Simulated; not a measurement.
Here is an unrelaxed guess for SiSn2.

```cif
data_structure
_symmetry_space_group_name_H-M 'P6_3/mmc'
_symmetry_Int_Tables_number 194
_cell_length_a 3.2627
_cell_length_b 3.2627
_cell_length_c 15.4762
_cell_angle_alpha 90.000
_cell_angle_beta 90.000
_cell_angle_gamma 120.000
_cell_volume 142.68
loop_
_atom_site_label
_atom_site_type_symbol
_atom_site_symmetry_multiplicity
_atom_site_Wyckoff_symbol
_atom_site_fract_x
_atom_site_fract_y
_atom_site_fract_z
_atom_site_occupancy
Si1 Si 2 d 0.33333 0.66667 0.75000 1
Sn1 Sn 4 f 0.33333 0.66667 0.08333 1
```

Computed with DFT PBE, scalar-relativistic, plane waves, PAW. Cutoff 420 eV; k points 6×6×1 on the computed 6-atom cell (Γ-centred); Gaussian smearing, width 0.10 eV; no spin polarisation.

Energies over the elements count from the elements' standard structures at the same level, with no fitted energy shifts. The references include grey tin.

Q: What does a single point on this coarse mesh give?

A: The pressure is 1.4 GPa (the mean over three directions, positive in compression), the largest force is 0.98 eV/Å, and the energy is +0.47 eV/atom against the elements. The shortest distance is 3.19 Å.

Q: How much does it gain on relaxing, and where does it end?

A: Relaxing gains about 0.23 eV/atom (the start's value is from the coarse mesh, so the gain is rough) in 35 ionic steps and ends at +0.24 eV/atom on the finer mesh. The symmetry stays P6_3/mmc (No. 194). The end has the 2H molybdenite type. The volume per atom grows by 11.9 %, from 23.8 to 26.6 Å³. The shortest distance goes from 3.19 Å (Si–Sn and Sn–Sn) to 2.79 Å (Si–Sn). The ratio c/a of the conventional cell changes by a factor of 0.64. Conventional cell: a = 3.936 Å, c = 11.897 Å. Si has 6 Sn at 2.79 Å; around Sn lie 3 Si at 2.79 Å.

The last run used a 12×12×4 mesh (in the run's order of axes) for its 6-atom cell and Gaussian smearing of 0.10 eV. No dispersion correction is applied, so the spacing and binding between layers, chains or molecules are poorly described. The relaxation can't lower the symmetry of the start. A structure relaxed within its symmetry needn't be a true minimum. Another cell of SiSn2 relaxed alike, in P-3m1, lies 122 meV/atom lower, so this cell isn't the stable form at this level.

Wall time of the runs with 6 atoms in the input, where recorded: PBE single point, 3.8 s; PBE cell relaxation (4 runs), 47 s to 6.7 min each. They ran on one thread of Intel Xeon at 2.7 GHz. Launch command: `dft run input.yaml --threads 1 --pin off --max-ram 2560MiB --backend cpu --events-out ev --progress --plain --runs-dir out`. The times give a sense of scale, and aren't a controlled comparison. The hosts were shared, and the program was a development build.
